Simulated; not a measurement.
## Na started on an In site in bixbyite In2O3, 80 atoms, charge 0

All numbers below come from an electronic-structure code, DFT, PBEsol, PAW, plane waves.

Command:

```sh
dft run in.yaml --threads 8 --pin off --max-ram 118750MiB --runs-dir r --events-out ev --progress --plain --backend cuda --devices 0, --max-vram 170GiB
```

The input less its lattice and atoms:

```yaml
crystal:
  symmetry: { detect: false }
kpoints:
  mp_grid: { grid: [1, 1, 1], shift: [0.25, 0.25, 0.25] }
hamiltonian:
  xc: pbesol
scf:
  occupations: { method: fermi_dirac, width: 0.01 }
relax:
  f_tol: 0.03
  max_steps: 80
  escape_saddle: false
  adjacent_minimum: "off"
output:
  forces: true
  eigenvalues: true
  populations: true
```

Start:

```xyz
80
Lattice="10.1614 0.0000 0.0000 0.0000 10.1614 0.0000 0.0000 0.0000 10.1614" Properties=species:S:1:pos:R:3 pbc="T T T"
Na    2.5605    2.5474    2.5474
In    4.7151   10.1602    2.5216
In    0.3293   10.1345    7.6275
In    2.5803    4.7451   10.1335
In    7.5983    0.3192    0.0116
In   10.1540    2.5442    4.7251
In    0.0008    7.5907    0.3449
In    0.3760    5.0451    2.5475
In    2.5507    0.3533    5.0423
In    5.0891    2.5396    0.3583
In    5.4603    5.0754    2.5604
In    7.6343    5.4335    0.0027
In    2.5752    9.8381   10.1451
In    5.0918    2.5998    5.4356
In    5.4402   10.1497    7.6103
In    9.8289   10.1353    2.5533
In    7.5999    2.5470    2.5471
In    7.6375    4.6970    5.1011
In    2.5819    5.4329    5.0552
In    0.0247    7.6430    5.4082
In    0.0038    2.5376    9.8289
In    2.5447    7.5957    2.5513
In    5.0444    7.6283    4.7486
In    2.5281    2.5393    7.6281
In    4.7629    5.0786    7.5925
In    7.6442    7.6217    7.6533
In    2.5063    7.6341    7.6135
In    7.6446    7.6335    2.5547
In    7.5815    2.5410    7.6321
In    9.8354    5.0604    7.6327
In    7.6582    9.8150    5.0814
In    5.0784    7.6074    9.8209
O     3.9687    1.5957    3.8684
O     6.1963    3.5496    3.8918
O     1.1200    1.5810    6.2758
O     3.8724    3.9630    1.5662
O     3.8652    6.2211    3.4976
O     6.2646    1.1182    1.5695
O     1.5699    3.8995    3.9412
O     3.4926    3.8788    6.1751
O     1.5629    6.2835    1.1272
O     1.1060    3.4648    1.1777
O     1.2212    1.1090    3.5192
O     3.5334    1.1655    1.0878
O     6.2413    6.6610    1.1882
O     3.9526    8.6004    1.2356
O     8.5817    8.9423    1.1011
O     6.6778    3.8755    1.1241
O     8.9282    1.1112    8.6083
O     6.5948    1.2064    6.1841
O     8.5743    1.1814    3.9783
O     3.8927    1.1194    6.6491
O     9.0083    3.5009    6.2706
O     9.0840    1.5637    1.1878
O     8.9936    3.9571    3.5211
O     8.9971    6.2112    1.5598
O     1.1730    8.5795    8.9796
O     1.2240    6.2315    6.6529
O     1.2106    3.9805    8.5654
O     1.1295    6.6317    3.8835
O     6.2742    9.0523    3.5180
O     1.2136    9.0405    1.5938
O     3.5009    8.9566    3.9510
O     1.5562    8.9547    6.1866
O     3.4869    6.2713    9.0539
O     3.9524    3.4895    8.9696
O     6.1884    1.5647    8.9931
O     1.5891    1.2075    9.0745
O     9.0089    6.6615    8.9782
O     8.9505    9.0686    6.6383
O     6.6108    8.9483    9.0567
O     6.2093    8.5832    6.2825
O     3.9771    6.6684    6.2681
O     9.0525    8.5851    3.8669
O     6.2847    6.2318    8.5854
O     6.3074    3.9614    6.6285
O     3.8434    9.0639    8.5952
O     8.5652    6.3010    6.2095
O     6.6672    6.3072    3.9543
O     8.5567    3.8975    9.0584
```

Steps:

```tsv
step	energy less the first (eV)	largest force component (eV/Å)
start	0.000	1.249
1	-0.988	0.476
2	-1.218	0.089
3	-1.227	0.009
```

End:

```
Na In O
1.0
    10.16144    0.00000    0.00000
     0.00000   10.16144    0.00000
     0.00000    0.00000   10.16144
Na In O
1 31 48
Direct
  0.25035 0.25011 0.25002
  0.46653 0.00115 0.24911
  0.03462 0.00097 0.75112
  0.24938 0.46630 0.00112
  0.75137 0.03443 0.00089
  0.00134 0.24912 0.46626
  0.00112 0.75117 0.03438
  0.03393 0.49894 0.25095
  0.25113 0.03375 0.49886
  0.49914 0.25096 0.03370
  0.53304 0.50001 0.24793
  0.75172 0.53459 0.00003
  0.25234 0.96733 0.00005
  0.50020 0.24794 0.53275
  0.53475 0.00006 0.75147
  0.96755 0.00012 0.25214
  0.75021 0.25003 0.25001
  0.74914 0.46569 0.49914
  0.24815 0.53278 0.49995
  0.00026 0.75153 0.53458
  0.00029 0.25216 0.96726
  0.25029 0.75000 0.24999
  0.49934 0.74896 0.46566
  0.25020 0.25004 0.75000
  0.46586 0.49915 0.74890
  0.75022 0.75005 0.75001
  0.25020 0.75003 0.75003
  0.75026 0.75006 0.25004
  0.75021 0.25008 0.75004
  0.96568 0.50004 0.74850
  0.74873 0.96552 0.50001
  0.50023 0.74856 0.96547
  0.39840 0.14228 0.38889
  0.60828 0.34571 0.38097
  0.11041 0.15528 0.62189
  0.38916 0.39821 0.14223
  0.38122 0.60808 0.34567
  0.62214 0.11025 0.15524
  0.14247 0.38892 0.39813
  0.34586 0.38099 0.60803
  0.15548 0.62190 0.11020
  0.10210 0.35776 0.11119
  0.11146 0.10199 0.35768
  0.35802 0.11119 0.10189
  0.61210 0.65507 0.11681
  0.39109 0.84234 0.11822
  0.84708 0.88279 0.11097
  0.65797 0.38182 0.10914
  0.88296 0.11101 0.84683
  0.65523 0.11686 0.61186
  0.84251 0.11824 0.39084
  0.38198 0.10919 0.65771
  0.88879 0.34484 0.61707
  0.89221 0.15444 0.11906
  0.87831 0.38983 0.34477
  0.88319 0.61148 0.15523
  0.11116 0.84687 0.88273
  0.11706 0.61184 0.65500
  0.11846 0.39094 0.84235
  0.10939 0.65778 0.38179
  0.61732 0.88863 0.34483
  0.11930 0.89197 0.15437
  0.34498 0.87814 0.38976
  0.15545 0.88296 0.61143
  0.34502 0.61711 0.88858
  0.39003 0.34478 0.87809
  0.61167 0.15524 0.88294
  0.15458 0.11911 0.89199
  0.89093 0.65532 0.88205
  0.88226 0.89081 0.65525
  0.65549 0.88208 0.89074
  0.60953 0.84479 0.61802
  0.38928 0.65322 0.61729
  0.88844 0.84504 0.38323
  0.61821 0.60934 0.84476
  0.61750 0.38910 0.65319
  0.38344 0.88821 0.84498
  0.84500 0.61807 0.60934
  0.65346 0.61734 0.38907
  0.84525 0.38327 0.88820
```

The calculation finished and met its thresholds.

Time: 4.8 s of wall time on one NVIDIA GB200 with 8 processor threads, on a host shared with other runs; peak host memory 1.9 GiB.

Question: How much energy did the relaxation gain, and which atom moved most?

Answer: 1.23 eV in 3 steps, from a start with small random displacements; atom 42 (O) moved 0.19 Å, the median atom 0.04 Å (drift of the whole cell removed).

The run had no spin, and a state with a moment may lie lower. The one k point has no symmetry partners, which can distort the end along one axis.
